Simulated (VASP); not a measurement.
# BN, STM pictures by Tersoff and Hamann: which settings are enough?

BN, sheet, 2 atoms in the cell. LDA, Tersoff-Hamann STM maps; PAW potentials N, B (LDA set). VASP 6.6.1.

Wanted: mean density at the tip within 15 %; corrugation within 0.06 Å.

POSCAR:
```
BN
1.0
    2.4982400000      0.0000000000      0.0000000000
   -1.2491200000     -2.1635393048      0.0000000000
    0.0000000000      0.0000000000    -16.0000000000
N B
1 1
Direct
    0.0000000000      0.0000000000      0.5000000000
    0.3333333334      0.6666666666      0.5000000000
```

The series start from k mesh: 15 × 15 × 1; Cutoff ENCUT (eV): 500; SCF threshold EDIFF (eV): 1e-7; PREC: Accurate. Each series keeps the choices made before it, and each single choice may use up half of a tolerance. Times cover all steps of a run.

## k mesh

| k mesh | Mean density at the tip, largest deviation | Corrugation, largest deviation (Å) | Time (s) |
|---|---|---|---|
| 10 × 10 × 1 | 41 % | 0.275 | 19 |
| 15 × 15 × 1 | 29 % | 0.033 | 30 |
| 21 × 21 × 1 | 39 % | 0.200 | 40 |
| 30 × 30 × 1 (reference) | 0 % | 0.000 | 74 |

Chosen: 30 × 30 × 1; the next looser run is off by more than half of the tolerance, so convergence isn't shown beyond this value.

## Cutoff ENCUT (eV)

| Cutoff ENCUT (eV) | Mean density at the tip, largest deviation | Corrugation, largest deviation (Å) | Time (s) |
|---|---|---|---|
| 300 | 15 % | 0.293 | 31 |
| 400 | 16 % | 0.057 | 44 |
| 500 | 10 % | 0.036 | 74 |
| 700 (reference) | 0 % | 0.000 | 119 |

Chosen: 700; the next looser run is off by more than half of the tolerance, so convergence isn't shown beyond this value.

## SCF threshold EDIFF (eV)

| SCF threshold EDIFF (eV) | Mean density at the tip, largest deviation | Corrugation, largest deviation (Å) | Time (s) |
|---|---|---|---|
| 0.0001 | 0.39 % | 0.029 | 95 |
| 1e-5 | 0.24 % | 0.029 | 106 |
| 1e-7 (reference) | 0 % | 0.000 | 119 |

Chosen: 0.0001, the loosest value from which every tighter one stays within half of the tolerance.

## PREC

| PREC | Mean density at the tip, largest deviation | Corrugation, largest deviation (Å) | Time (s) |
|---|---|---|---|
| Accurate | 0 % | 0.000 | 95 |
| Normal | 0.87 % | 0.110 | 48 |

Chosen: Accurate; no other choice that stays within half of the tolerance saves 30 % of the time.

## All choices together

| Input | Mean density at the tip, largest deviation | Corrugation, largest deviation (Å) | Time (s) |
|---|---|---|---|
| chosen settings | 0.39 % | 0.029 | 95 |
| reference settings throughout | 0 % | 0.000 | 119 |

The chosen settings stay within the tolerance of the reference run, but the reference itself isn't shown to be converged in: k mesh, Cutoff ENCUT (eV).

Values of the reference run: Corrugation: 0.529, 0.093, 0.364, 0.064 Å.

## The input

INCAR.step1:
```
ALGO     = Normal         # electronic algorithm
EDIFF    = 1E-4           # SCF threshold, eV
ENCUT    = 700            # plane-wave cutoff, eV
GGA      = CA             # functional
ISMEAR   = 0              # smearing method
KPAR     = 2            
LASPH    = T              # aspherical terms in the spheres
LCHARG   = F              # write CHGCAR
LREAL    = F              # projectors in reciprocal space
LWAVE    = T              # write WAVECAR
NBANDS   = 17             # bands
NELM     = 120            # most SCF steps
PREC     = Accurate       # precision mode
SIGMA    = 0.02           # smearing width, eV
```

INCAR.step2, as INCAR.step1 but for:
```
- KPAR = 2
- LWAVE = T
+ EINT = -5.1703 -4.3693
+ ISTART = 1
+ LPARD = T
+ LWAVE = F
+ NBMOD = -2
```

INCAR.step3, as INCAR.step2 but for:
```
- EINT = -5.1703 -4.3693
+ EINT = 0.2022 1.0032
```

INCAR.step4 to INCAR.step5 change the same tag again: EINT = -5.9703 -4.3693, 0.2022 1.8032.

KPOINTS:
```
Automatic mesh
0
Gamma
  30 30 1
  0 0 0
```

Commands (each step's output is kept before the next begins):
```
cat potpaw_LDA.64/N/POTCAR potpaw_LDA.64/B/POTCAR > POTCAR
cp INCAR.step1 INCAR
mpirun -np 2 vasp_std > vasp.out
cp INCAR.step2 INCAR
mpirun -np 1 vasp_std > vasp.out
mv PARCHG PARCHG.filled_states
cp INCAR.step3 INCAR
mpirun -np 1 vasp_std > vasp.out
mv PARCHG PARCHG.empty_states
cp INCAR.step4 INCAR
mpirun -np 1 vasp_std > vasp.out
mv PARCHG PARCHG.filled_states_2
cp INCAR.step5 INCAR
mpirun -np 1 vasp_std > vasp.out
mv PARCHG PARCHG.empty_states_2
```

Limits: the tip is a point and the surface isn't relaxed.

The chosen input took VASP 6.6.1 95 s on 2 cores (Intel Xeon Platinum 8488C (Sapphire Rapids)), a shared host.

## An input that fails: window far above the bands computed

It ends without the result that was asked for.

Changes against the starting input:
```
(step 2)
- NBMOD = -2
- EINT = -5.1690 -4.3680
+ NBMOD = -3
+ EINT = 30 31
(step 3)
- NBMOD = -2
- EINT = 0.2028 1.0038
+ NBMOD = -3
+ EINT = 30 31
(step 4)
- NBMOD = -2
- EINT = -5.9690 -4.3680
+ NBMOD = -3
+ EINT = 30 31
(step 5)
- NBMOD = -2
- EINT = 0.2028 1.8038
+ NBMOD = -3
+ EINT = 30 31
```
